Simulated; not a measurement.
The cell is Mg3ZnS4 as one 8-atom ordering (Pm-3m) on the rocksalt lattice; cell and atoms were relaxed with r2SCAN. The symmetry is Pm-3m (No. 221, cubic); conventional cell a = 5.169 Å, 17.27 Å³ an atom. Mg is surrounded by 6 S at 2.58 Å; S is surrounded by 4 Mg at 2.58 Å and 2 Zn at 2.58 Å; Zn is surrounded by 6 S at 2.58 Å; S is surrounded by 6 Mg at 2.58 Å.

```xyz
8
Lattice="5.1694 0.0000 0.0000 0.0000 5.1694 0.0000 0.0000 0.0000 5.1694" Properties=species:S:1:pos:R:3 pbc="T T T"
Mg    2.5847    0.0000    0.0000
S     0.0000    2.5847    2.5847
Mg    0.0000    2.5847    0.0000
S     2.5847    0.0000    2.5847
Mg    0.0000    0.0000    2.5847
S     2.5847    2.5847    0.0000
Zn    2.5847    2.5847    2.5847
S     0.0000    0.0000    0.0000
```

The questions ask for values computed with an electronic-structure code on this geometry. Spin-unpolarised throughout. Whether this structure exists isn't addressed.

Q: What gap does PBE give, and where are the band edges?

A: With PBE the valence top lies at R and the conduction bottom at Γ, 0.12 eV higher; the smallest vertical gap, at Γ, is 0.38 eV.

Q: What does r2SCAN give for the gap (6×6×6 mesh)?

A: With r2SCAN the valence top lies at R and the conduction bottom at Γ, 0.61 eV higher; the smallest vertical gap, at Γ, is 0.86 eV. The gap differs by +0.48 eV from PBE's.

Q: How does the gap change from PBE to HSE06 (4×4×4)?

A: The HSE06 gap is indirect, 1.19 eV (R to Γ), below the direct gap of 1.40 eV at Γ. The gap differs by +1.06 eV from PBE's.

Q: What do these levels agree on?

A: r2SCAN covers 46 % of the step from PBE to HSE06. Among these functionals the gap stays indirect.

The meshes of the hybrids are coarse, so their gaps aren't converged to the digits shown.

Wall times with 8 atoms in the input: PBE band structure, 4.5 s on 2 threads; r2SCAN single point, 5.8 s on 2 threads; r2SCAN relaxation, 9.7 s on 2 threads; PBE relaxation, 9.8 s on 2 threads; HSE06 single point, 28 s on one NVIDIA H100 GPU, with 2 threads. They ran on 2 threads of AMD EPYC 7R13 (Zen 3), plus one NVIDIA H100 GPU for one of the runs. Each time covers all that its run computed. The hosts were shared, so the times are rough. The program was a development build.
